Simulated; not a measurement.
Method: DFT PBE, scalar-relativistic, plane waves, PAW. All cells share a 420 eV cutoff and Γ-centred k meshes spaced at most about 0.3 Å⁻¹ (about 0.25 or finer for metals, 2π included). No spin polarisation in the final relaxations.

All energies are static (0 K, no zero-point motion).

Two forms of TiW2C3 were relaxed alike.

1.

```
CELL_PARAMETERS angstrom
3.06741 0.00000 0.00000
-1.53370 2.65645 0.00000
0.00000 0.00000 7.62174
ATOMIC_POSITIONS crystal
Ti 0.00000 0.00000 0.00000
W 0.33333 0.66667 0.32924
W 0.66667 0.33333 0.67076
C 0.33333 0.66667 0.83496
C 0.66667 0.33333 0.16504
C 0.00000 0.00000 0.50000
```

2.

```
CELL_PARAMETERS angstrom
2.54932 1.47185 2.81003
-2.54932 1.47185 2.81003
0.00000 -2.94371 2.81003
ATOMIC_POSITIONS crystal
Ti 0.50000 0.50000 0.50000
W 0.83208 0.83208 0.83208
W 0.16792 0.16792 0.16792
C 0.32776 0.67224 0.00000
C 0.67224 0.00000 0.32776
C 0.00000 0.32776 0.67224
```

Question: Which would you expect to be lower, and how large is the difference?

Answer: Cell 1 is lower, by 91 meV/atom. Cell 1 has Ti and W ordered on rock salt sites, space group P-3m1 (No. 164), 10.4 Å³/atom and no gap on its mesh; cell 2 has Ti and W ordered on tungsten carbide sites, space group R32 (No. 155), 10.5 Å³/atom and no gap. Counting C atoms around Ti and W (those within 1.25 times the shortest such distance or 1.15 times the sum of covalent radii), cell 1 and cell 2 both have Ti 6, W 6. Both come from invented guesses.

Spin–orbit coupling, which can matter for W, is left out. Cells relaxed within their symmetry can be saddle points.

Run times: of two of the runs behind this (PBE cell relaxation; inputs of 6 atoms), the shorter took 35 s of wall time and the longer 78 s, on one thread of Intel Xeon 6975P-C (Granite Rapids). Launch command: `dft run input.yaml --threads 1 --pin off --max-ram 2560MiB --backend cpu --events-out ev --progress --plain --runs-dir out`. The hosts were shared with other jobs. The program was a development build.
